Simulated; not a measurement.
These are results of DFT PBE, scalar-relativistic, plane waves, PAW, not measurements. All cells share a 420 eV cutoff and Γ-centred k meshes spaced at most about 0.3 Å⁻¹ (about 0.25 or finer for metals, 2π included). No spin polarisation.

Temperature and zero-point effects are left out.

Two relaxed structures of GaP4:

A. Space group I4/m (No. 87), tetragonal, a = 6.182 Å, c = 4.655 Å. Ga is surrounded by 4 P at 2.58 Å; around P lie 1 P at 2.14 Å and 1 Ga at 2.58 Å.

B. Space group P-43m (No. 215), cubic, a = 5.103 Å. Around Ga lie 4 P at 3.05 Å; P is surrounded by 3 P at 2.24 Å and 1 Ga at 3.05 Å.

Question: Which is lower in energy, and by how much?

Answer: B is lower, by 24 meV/atom. A has space group I4/m (No. 87), 17.8 Å³/atom and no gap on its mesh; B has space group P-43m (No. 215), 26.6 Å³/atom and no gap. Counting P atoms around Ga (those within 1.25 times the shortest such distance or 1.15 times the sum of covalent radii; the shortest distance is added where it is long for a bond), A has Ga 4 and B has Ga 4 from 3.1 Å. A holds P–P pairs (shortest 2.14 Å); B holds P–P units of three or more atoms (shortest 2.24 Å). Even the lower one lies +0.40 eV/atom against the reference forms of the elements (uncorrected), so neither is stable at this level. Both come from invented guesses. The lowest form computed isn't among them: it has space group Cmmm (No. 65), 17.7 Å³/atom and lies 195 meV/atom below the best shown.

The k mesh leaves some 4 meV/atom of noise in the energy of each metallic cell. No dispersion correction is applied, so the spacing and binding between layers, chains or molecules are poorly described (I4/m), and this can change margins and order among such cells. In I4/m, P-43m an odd number of electrons in the primitive cell allows no gap without spin; a larger cell or a magnetic state could open one. Cells relaxed within their symmetry can be saddle points. Some candidate types were left out of the draw beforehand, so a known form may be missing.
